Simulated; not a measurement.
Computed with DFT PBE, scalar-relativistic, plane waves, PAW, and for the lanthanide a 4f-in-core norm-conserving potential. All cells share a 690 eV cutoff and Γ-centred k meshes spaced at most about 0.3 Å⁻¹ (about 0.25 or finer for metals, 2π included). No spin polarisation in the final relaxations.

Temperature and zero-point effects are left out. All come from trial cells, and lower structures may exist.

Question: Which of these relaxed structures of HoSbTe3 is the lowest in energy?
A.

```xyz
5
Lattice="5.7670 0.0000 0.0000 0.0000 5.7670 0.0000 0.0000 0.0000 5.7670" Properties=species:S:1:pos:R:3 pbc="T T T"
Ho    2.8835    2.8835    2.8835
Sb    0.0000    0.0000    0.0000
Te    0.0000    2.8835    2.8835
Te    2.8835    0.0000    2.8835
Te    2.8835    2.8835    0.0000
```

B.

```xyz
5
Lattice="6.5086 0.0000 0.0000 -3.2543 5.6366 0.0000 0.0000 0.0000 5.7291" Properties=species:S:1:pos:R:3 pbc="T T T"
Ho    0.0000    0.0000    0.0000
Sb    0.0000    0.0000    2.8646
Te    3.2543    0.0000    2.8646
Te   -1.6271    2.8183    2.8646
Te    1.6271    2.8183    2.8646
```

C.

```xyz
5
Lattice="5.6532 0.0000 0.0000 0.0000 5.6532 0.0000 0.0000 0.0000 5.6532" Properties=species:S:1:pos:R:3 pbc="T T T"
Ho    2.8266    2.8266    2.8266
Sb    0.0000    0.0000    0.0000
Te    2.8266    0.0000    0.0000
Te    0.0000    2.8266    0.0000
Te    0.0000    0.0000    2.8266
```

D.

```xyz
5
Lattice="4.1502 0.0000 0.0000 0.0000 4.1502 0.0000 0.0000 0.0000 9.8086" Properties=species:S:1:pos:R:3 pbc="T T T"
Ho    0.0000    0.0000    4.9043
Sb    0.0000    0.0000    0.0000
Te    2.0751    2.0751    1.5939
Te    2.0751    2.0751    8.2147
Te    2.0751    2.0751    4.9043
```

Answer: D. It has space group P4/mmm (No. 123); the next, A, with the cubic perovskite type, space group Pm-3m (No. 221), lies 105 meV/atom higher. Counting Te atoms around Ho and Sb (those within 1.25 times the shortest such distance or 1.15 times the sum of covalent radii, 1.27 where that leaves under three; the shortest distance is added where it exceeds 1.18 times the sum of covalent radii), the lowest has Ho 4, Sb 8 from 3.3 Å and the next has Ho 6, Sb 12 from 4.1 Å.

Spin–orbit coupling, which can matter for Sb and Te, is left out. Cells relaxed within their symmetry can be saddle points. Some types were kept out of the candidates beforehand, so the set may lack a known form.

The lanthanide is trivalent by construction, without f bands, f moments or other valences.

Cost: 4 of the runs behind this (PBE cell relaxation; inputs of 5 atoms) took 3.3 to 18 min of wall time each, on one thread of Intel Xeon at 2.5 GHz (Skylake/Cascade Lake). Launch command: `dft run input.yaml --threads 1 --pin off --max-ram 2560MiB --backend cpu --events-out ev --progress --plain --runs-dir out`. The hosts were shared, so the times are rough. The program was a development build.
